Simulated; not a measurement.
**CaS: the band gap up the ladder of functionals**

An exercise on one series of results from a longer session: the logs are not shown, and one member is left open.

Program: an electronic-structure code. PAW datasets, plane waves. Calculated at 0 K for a non-magnetic cell.

## The system as given

The cell was relaxed beforehand with r2SCAN.

It is cubic, Fm-3m (No. 225); a = 5.696 Å in the conventional setting, 23.10 Å³ an atom. Near Ca stand 6 S at 2.85 Å; near S stand 6 Ca at 2.85 Å.

As a file:

```
CELL_PARAMETERS angstrom
0.00000 2.84795 2.84795
2.84795 0.00000 2.84795
2.84795 2.84795 0.00000
ATOMIC_POSITIONS crystal
Ca 0.00000 0.00000 0.00000
S 0.50000 0.50000 0.50000
```

Set-up of the first run:

Input file input.yaml:

```yaml
crystal:
  lattice:
    - [0.0, 2.8479450818, 2.8479450818]
    - [2.8479450818, 0.0, 2.8479450818]
    - [2.8479450818, 2.8479450818, 0.0]
  atoms:
    - { symbol: Ca, position: [0.0, 0.0, 0.0] }
    - { symbol: S, position: [0.5, 0.5, 0.5] }
kpoints:
  mp_grid: { grid: [8, 8, 8] }
  band_path:
    path:
      - [[0.0, 0.0, 0.0], [0.5, 0.0, 0.5], [0.625, 0.25, 0.625]]
      - [[0.375, 0.375, 0.75], [0.0, 0.0, 0.0], [0.5, 0.5, 0.5], [0.5, 0.25, 0.75], [0.5, 0.0, 0.5]]
    npoints: 10
hamiltonian:
  xc: pbe
scf:
  occupations: { method: fermi_dirac, width: 0.02 }
  n_extra_bands: 4
output:
  forces: true
  stress: true
  eigenvalues: true
```

The run is started by

```
$ dft run input.yaml --threads 2 --pin off --max-ram 2211MiB --backend cpu --events-out ev --progress --plain --runs-dir out
```

Among the steps run: PBE bands along the symmetry lines; Single point with r2SCAN; HSE06; Quasiparticle levels, G0W0@PBE; Single point with PBE0.

One of the session's tables, all rows but one given; the rest of the session is left out.

```
                     level  gap (eV)
                       PBE      2.36
                    r2SCAN         ?
                     HSE06      3.41
G0W0@PBE (137 empty bands)      4.07
                      PBE0      4.11
```

Q: Estimate the row for r2SCAN from the others.

**Answer.** gap (eV): 2.80. In the column «gap (eV)» it lies between PBE (2.36) and HSE06 (3.41).

Meshes: PBE 8×8×8, r2SCAN 8×8×8, HSE06 6×6×6, PBE0 6×6×6

What this shows: The gap runs from 2.36 eV (PBE) to 4.11 eV (PBE0). Against G0W0@PBE, PBE is short by 1.71 eV, at 58 % of it, and r2SCAN 69 %. PBE0 lies 0.70 eV above HSE06, which differs from it by screening the long-range exchange. No extrapolation in bands, cutoff or mesh was made for G0W0.

Limits of these values: Warnings in the runs' records: stress exchange threshold loose, stress scf threshold loose.

Cost: 5 timed runs behind this (inputs of 2 atoms) took 1.3 to 42 s of wall time each (median 7.8 s), on 2 threads of Arm Neoverse V1. Of these: PBE band structure, 1.3 s; r2SCAN single point, 2.3 s; PBE0 single point, 39 s; HSE06 single point, 42 s. This isn't a like-for-like benchmark. The hosts were shared with other jobs. The program was a development build.
